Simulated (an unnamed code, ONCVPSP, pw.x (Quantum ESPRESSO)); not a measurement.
## From atom to crystal: ONCV potential for aluminium (Al)

```json
{"Element": "aluminium", "Generator": "ONCVPSP 4.0.1.1 (patched build)", "Type": "optimised norm-conserving Vanderbilt (ONCV)", "Functional": "PBE", "Relativity": "scalar-relativistic", "Frozen core": "[Ne]", "Valence charge": "3", "Reference configuration": "3s2 3p1", "Partial waves": "3s: rc 2.20 bohr, ncon 3, nbas 8, qcut 2.6 1/bohr, 2 projectors, debl 2.1 Ha; 3p: rc 2.40 bohr, ncon 4, nbas 7, qcut 3.7 1/bohr, 2 projectors, debl 4 Ha; d scattering state at 0.31 Ha: rc 1.95 bohr, ncon 4, nbas 8, qcut 4.7 1/bohr, local", "Local potential": "the d channel", "Core correction": "Teter function fitted to the true core (icmod 2), fcfact 0.2"}
```

Crystal test: bcc Al in pw.x 7.5, no spin, 14³ k-points, Fermi–Dirac smearing 0.01 Ry, cutoffs 90/360 Ry. The reference is all-electron LAPW (unnamed code) with the same functional, mesh and smearing; V0 and B0 come from Birch–Murnaghan fits to the pressures at five volumes. Errors are pseudo minus all-electron; Δ is the rms difference of the E(V) curves that follow from these fits, minima aligned, over ±6 % about the mean V0. Mesh and smearing are coarse, so the numbers serve the comparison and aren't converged zero-temperature values; the lattice is a test structure that the element need not adopt.

All-electron: a0 = 3.237 Å (V0 = 16.96 Å³/atom), B0 = 68.4 GPa.

**Question.** How far does the potential miss the all-electron equation of state?

**Answer.** mean pressure error (GPa): -0.00; a0 (Å): 3.237; a0 error (%): +0.00; B0 error (%): -1.8; Δ (meV/atom): 0.1.

| V (Å³/atom) | P all-electron (GPa) | P pseudo (GPa) |
| --- | --- | --- |
| 16.098 | 4.02 | 3.95 |
| 16.521 | 1.91 | 1.89 |
| 16.945 | 0.07 | 0.08 |
| 17.369 | -1.53 | -1.50 |
| 17.792 | -2.94 | -2.89 |

**Question.** At the middle volume, how do free energy and pressure move when the wave cutoff is lowered (ecutrho kept at four times it)?

**Answer.**

| cutoff (Ry) | shift of F (meV/atom) | shift of P (GPa) |
| --- | --- | --- |
| 40 | +13.2 | -0.06 |
| 54 | +8.3 | -0.03 |
| 72 | +4.0 | -0.23 |

Input at the middle volume:

```
&control
  calculation='scf', prefix='x', pseudo_dir='./', outdir='./tmp', tstress=.true., disk_io='none'
/
&system
  ibrav=0, nat=1, ntyp=1, ecutwfc=90, ecutrho=360, nbnd=8,
  occupations='smearing', smearing='fd', degauss=0.01
/
&electrons
  conv_thr=1e-09, mixing_beta=0.4, electron_maxstep=70
/
ATOMIC_SPECIES
Al 1.0 Al.UPF
CELL_PARAMETERS angstrom
  -1.61805716 1.61805716 1.61805716
  1.61805716 -1.61805716 1.61805716
  1.61805716 1.61805716 -1.61805716
ATOMIC_POSITIONS crystal
Al 0.0000 0.0000 0.0000
K_POINTS automatic
14 14 14 0 0 0
```

```bash
pw.x < Al.scf.in > Al.scf.out
```

Lines of the output:

```
Message from routine setup:
     using ibrav=0 with symmetry is DISCOURAGED, use correct ibrav instead
     lattice parameter (alat)  =       5.2961  a.u.
     unit-cell volume          =     114.3505 (a.u.)^3
     number of electrons       =         3.00
     number of Kohn-Sham states=            8
     kinetic-energy cutoff     =      90.0000  Ry
     charge density cutoff     =     360.0000  Ry
     scf convergence threshold =      1.0E-09
     Exchange-correlation= PBE
     number of k points=   104  Fermi-Dirac smearing, width (Ry)=  0.0100
     iteration #  1     ecut=    90.00 Ry     beta= 0.40
     total energy              =      -4.95526775 Ry
     estimated scf accuracy    <       0.00601722 Ry
     iteration #  2     ecut=    90.00 Ry     beta= 0.40
     total energy              =      -4.95442084 Ry
     estimated scf accuracy    <       0.00188261 Ry
     iteration #  3     ecut=    90.00 Ry     beta= 0.40
     total energy              =      -4.95450485 Ry
     estimated scf accuracy    <       0.00000132 Ry
     iteration #  4     ecut=    90.00 Ry     beta= 0.40
     total energy              =      -4.95450665 Ry
     estimated scf accuracy    <       0.00000006 Ry
     iteration #  5     ecut=    90.00 Ry     beta= 0.40
     total energy              =      -4.95450666 Ry
     estimated scf accuracy    <          9.4E-09 Ry
     iteration #  6     ecut=    90.00 Ry     beta= 0.40
     the Fermi energy is     7.6107 ev
!    total energy              =      -4.95450666 Ry
     estimated scf accuracy    <          2.5E-12 Ry
     smearing contrib. (-TS)   =      -0.00173564 Ry
     The total energy is F=E-TS. E is the sum of the following terms:
     one-electron contribution =       2.87603195 Ry
     hartree contribution      =       0.00275771 Ry
     xc contribution           =      -2.47569468 Ry
     ewald contribution        =      -5.35586600 Ry
     convergence has been achieved in   6 iterations
          total   stress  (Ry/bohr**3)                   (kbar)     P=        0.79
     Message from routine punch:
     Nothing written, as per user request (disk_io='none')
```

The run at the middle volume (104 k-points, 6 iterations) took about 15 s on one core of a shared host (Neoverse-N1, 64 threads, 124 GiB, load 61).
